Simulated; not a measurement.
# 5 guesses for ErGaP2 and where they end

All numbers below come from DFT PBE, scalar-relativistic, plane waves, PAW, and for the lanthanide a 4f-in-core norm-conserving potential. All cells share a 770 eV cutoff and Γ-centred k meshes spaced at most about 0.3 Å⁻¹ (about 0.25 or finer for metals, 2π included). No spin polarisation in the final relaxations.

Each guess was relaxed in cell and atoms at zero pressure, within the symmetry of its start. Temperature and zero-point effects are left out. Coordination counts P atoms around Er and Ga (those within 1.25 times the shortest such distance or 1.15 times the sum of covalent radii; the shortest distance is added where it is long for a bond).

```
guess     made from  start group  V start (Å³/atom)  end group  V end (Å³/atom)  coordination at the end  gap on mesh (eV)  E over the lowest end (meV/atom)
    1   RbHoS2 type         R-3m               19.5          ?                ?                        ?                 ?                                 ?
    2  TaPbSe2 type        P-6m2               19.5      P-6m2             28.1               Er 6, Ga 2              0.34                               200
    3   NaLaS2 type       P4/mmm               21.0     P4/mmm             20.5    Er 6, Ga 6 from 2.7 Å                 0                                 0
    4   random cell       P6/mmm               14.5     P6/mmm             29.4   Er 6, Ga 12 from 4.0 Å                 0                               923
    5  MgCdTe2 type        P-4m2               26.1      P-4m2             25.6               Er 4, Ga 4              0.33                                47
```

Guess 1 as it starts:

```
CELL_PARAMETERS angstrom
1.81302 1.04675 6.83951
-1.81302 1.04675 6.83951
0.00000 -2.09349 6.83951
ATOMIC_POSITIONS crystal
Er 0.00000 0.00000 0.00000
Ga 0.50000 0.50000 0.50000
P 0.23090 0.23090 0.23090
P 0.76910 0.76910 0.76910
```

**Question.** Fill in the missing row: what does this guess relax into, and where does it rank?

**Answer.** It ends in Er and Ga ordered on rock salt sites, space group R-3m (No. 166), with a = 3.838 Å, c = 18.605 Å, 19.8 Å³/atom and no gap. It lies 25 meV/atom over the lowest end, above guess 3 and below guess 5. Counting P atoms around Er and Ga, this end has Er 6, Ga 6 and the lowest (guess 3) has Er 6, Ga 6 from 2.7 Å.

```
Er Ga P
1.0
     1.91914    1.10801    6.20163
    -1.91914    1.10801    6.20163
     0.00000   -2.21603    6.20163
Er Ga P
1 1 2
Direct
  0.00000 0.00000 0.00000
  0.50000 0.50000 0.50000
  0.24209 0.24209 0.24209
  0.75791 0.75791 0.75791
```

Energies over the elements count from the elements' standard structures at the same level, with no fitted energy shifts. The references include black phosphorus.

**Question.** Is the lowest end bound against the elements?

**Answer.** Yes: its formation energy is −0.66 eV/atom. A negative formation energy is needed for stability but isn't enough: competing phases decide.

Kohn–Sham gaps at this level usually fall short of measured ones. The reference form of P is held partly by dispersion forces, which this level lacks. Cells relaxed within their symmetry can be saddle points. A lower structure may well exist outside this small set. Some structure types and database cells were kept out of the candidates from the start, so a known form may be missing.

The lanthanide is trivalent by construction, without f bands, f moments or other valences. The reference runs of the other elements, and any phases without the lanthanide, used 420 eV, which shifts energies against them by under 10 meV/atom. The lanthanide's reference is the lowest of its hcp, dhcp and fcc cells.

Timing: 5 of the runs behind this (PBE cell relaxation; inputs of 4 atoms) took 1.9 to 4.6 min of wall time each (median 4.6 min), on one thread of Arm Neoverse V1. Launch command: `dft run input.yaml --threads 1 --pin off --max-ram 2560MiB --backend cpu --events-out ev --progress --plain --runs-dir out`. The hosts were shared with other jobs. The program was a development build.
